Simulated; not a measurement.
System: CuCl (zinc blende type), 2 atoms in the cell.

```
Cu Cl
1.0
     0.00000    2.71000    2.71000
     2.71000    0.00000    2.71000
     2.71000    2.71000    0.00000
Cu Cl
1 1
Cartesian
  0.0000 0.0000 0.0000
  1.3550 1.3550 1.3550
```

Code and potentials: all-electron LAPW. Settings: k-mesh 6×6×6 Γ-centred; Fermi–Dirac smearing of 0.02 eV; no spin polarisation.

Plain PBE gives:

```json
{
  "Pressure": "0.15 GPa",
  "Gap on the mesh": "0.53 eV"
}
```

(1) What changes under r²SCAN?

## Answers

(1) The pressure drops by 2.04 GPa to -1.89 GPa; the gap rises by 0.36 eV to 0.89 eV.

Semilocal functionals give gaps that mostly lie well below measured ones.
